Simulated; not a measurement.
# Polymorphs of TaBi2O5

Method: DFT PBE, scalar-relativistic, plane waves, PAW. Settings: cutoff 420 eV, Γ-centred meshes spaced at most about 0.3 Å⁻¹, and about 0.25 Å⁻¹ or finer for metals (2π included), Gaussian smearing. No spin polarisation.

The zero of energy is the elements' standard structures at the same level (O₂ as a molecule); no fitted shifts are applied.

Temperature and zero-point effects are left out. The comparison covers the computed candidates alone. No dispersion correction is applied, so the spacing and binding between layers, chains or molecules are poorly described (I4mm), and this can change margins and order among such cells. Spin–orbit coupling, which can matter for Bi and Ta, is left out. Kohn–Sham gaps at this level usually fall short of measured ones. The missing spin–orbit coupling can work the other way here. In I4mm an odd number of electrons in the primitive cell allows no gap without spin; a larger cell or a magnetic state could open one. A magnetic state wasn't ruled out in cells without spin, among them I4mm.

Invented guesses were relaxed alike, and ends that match in structure were merged. ΔE counts from the first row. Coordination counts O atoms around Bi and Ta (those within 1.25 times the shortest such distance or 1.15 times the sum of covalent radii, 1.27 where that leaves under three; a plus sign parts nearer from farther groups). The ends were matched against large subsets of the Crystallography Open Database and the Materials Project, so a missing match doesn't prove that a structure is unreported.

```tsv
#	reached from	type and space group	atoms	Å³/atom	coordination	ΔE (meV/atom)	gap on mesh (eV)	in databases
1	a cell proposed by chemical analogy	Cmcm (No. 63)	16	16.7	Ta 6, Bi 4+2	0	0.00	no match
2	a cell proposed by chemical analogy	I4mm (No. 107)	8	16.1	Ta 5, Bi 4	35	0.00	no match
3	a cell proposed by chemical analogy	I4/m (No. 87)	16	16.0	Ta 4, Bi 4+4	146	2.34	no match
```

The lowest: Space group Cmcm (No. 63), orthorhombic, a = 4.010 Å, b = 12.456 Å, c = 10.725 Å. Around Ta lie 6 O at 1.92–2.13 Å; Bi has 4 O at 2.29–2.45 Å and 2 O at 2.78–2.85 Å; around O on a site of symmetry m lie 1 Ta at 1.92 Å and 2 Bi at 2.37–2.45 Å; O on a second site of symmetry m is surrounded by 1 Ta at 2.13 Å, 2 Bi at 2.29 Å, 3 O at 2.77–2.78 Å and 1 Bi at 2.78 Å; O on a site of symmetry m2m has 2 Ta at 2.03 Å, 8 O at 2.78–2.93 Å and 2 Bi at 2.85 Å. Its energy over the elements is −1.75 eV/atom. A negative formation energy is needed for stability but isn't enough: competing phases decide. An observed structure of this formula, if there is one, may be missing.

Space group Cmcm (No. 63). a = 4.010 Å, b = 12.456 Å, c = 10.725 Å, α = 90.00°, β = 90.00°, γ = 90.00°
```tsv
atom	site	symmetry	x	y	z
Ta	4c	m2m	0.5000	0.3446	0.2500
Bi	8f	m..	0.0000	0.1358	0.0919
O	8f	m..	0.5000	0.4465	0.1155
O	8f	m..	0.5000	0.2238	0.3901
O	4c	m2m	0.5000	0.1799	0.7500
```

The second: Space group I4mm (No. 107), tetragonal, a = 3.833 Å, c = 17.559 Å. Ta is surrounded by 1 O at 1.82 Å and 4 O at 1.97 Å; Bi on its first site is surrounded by 4 O at 2.40 Å; Bi on its second site has 4 O at 2.27 Å; around O on a site of symmetry 4mm lies 1 Ta at 1.82 Å; 2 more sites not described. Counting O atoms around Bi and Ta, the first has Ta 6, Bi 4+2 and the second has Ta 5, Bi 4. Cells relaxed within their symmetry can be saddle points. Some types were kept out of the candidates beforehand, so the set may lack a known form.
